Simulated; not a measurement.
Computed with an electronic-structure code, DFT PBE, scalar-relativistic, plane waves, PAW. All cells share a 420 eV cutoff and Γ-centred k meshes spaced about 0.3 Å⁻¹ or finer (0.25 for metals, 2π included). No spin polarisation in the final relaxations.

All energies are static (0 K, no zero-point motion). All come from trial cells, and lower structures may exist.

**Question.** Order these relaxed structures of Lu3Si2N3 by energy, lowest first, with the energy over the lowest of them.
A.

```xyz
8
Lattice="3.3477 0.0000 0.0000 0.0000 3.3477 0.0000 0.0000 0.0000 10.6160" Properties=species:S:1:pos:R:3 pbc="T T T"
Lu    0.0000    0.0000    0.0000
Lu    1.6738    1.6738    8.2217
Lu    1.6738    1.6738    2.3943
Si    0.0000    1.6738    5.3080
Si    1.6738    0.0000    5.3080
N     0.0000    0.0000    8.3374
N     0.0000    0.0000    2.2786
N     1.6738    1.6738    0.0000
```

B.

```xyz
8
Lattice="-1.6736 1.6736 10.9040 1.6736 -1.6736 10.9040 1.6736 1.6736 -10.9040" Properties=species:S:1:pos:R:3 pbc="T T T"
Lu    0.0000    0.0000    0.0000
Lu    0.0000    0.0000    8.5132
Lu    0.0000    0.0000   13.2948
Si    1.6736    0.0000    5.4520
Si    0.0000    1.6736    5.4520
N     0.0000    0.0000   19.5350
N     0.0000    0.0000    2.2730
N     0.0000    0.0000   10.9040
```

C.

```xyz
8
Lattice="-1.7166 1.7166 9.2343 1.7166 -1.7166 9.2343 1.7166 1.7166 -9.2343" Properties=species:S:1:pos:R:3 pbc="T T T"
Lu    0.0000    0.0000    0.0000
Lu    0.0000    0.0000    6.9404
Lu    0.0000    0.0000   11.5282
Si    0.0000    0.0000    4.1927
Si    0.0000    0.0000   14.2758
N     0.0000    0.0000    2.3687
N     0.0000    0.0000   16.0999
N     0.0000    0.0000    9.2343
```

**Answer.** C (0 meV/atom), A (154 meV/atom), B (181 meV/atom). Forms: C I4/mmm; A P4/mmm; B I4/mmm. Counting N atoms around Lu and Si (those within 1.25 times the shortest such distance or 1.15 times the sum of covalent radii, 1.27 where that leaves under three; the shortest distance is added where it exceeds 1.18 times the sum of covalent radii; a slash parts the counts of unlike sites): C has Lu 5/6, Si 1; A has Lu 5/6, Si 4 from 3.5 Å; B has Lu 5/6, Si 4 from 3.6 Å. A holds Si–Si nets (shortest 2.37 Å); B holds Si–Si nets (shortest 2.37 Å) (bonds between like non-metal atoms; other contacts aren't counted).

Cells relaxed within their symmetry can be saddle points. Some structure types and database cells were kept out of the candidates from the start, so a known form may be missing.

Time and hardware: 6 of the runs behind this (PBE cell relaxation; inputs of 8 atoms) took 26 s to 8.6 min of wall time each (median 1.8 min), on one thread of Intel Xeon 6975P-C (Granite Rapids). Launch command: `dft run input.yaml --threads 1 --pin off --max-ram 2560MiB --backend cpu --events-out ev --progress --plain --runs-dir out`. The hosts were shared, and the program was a development build.
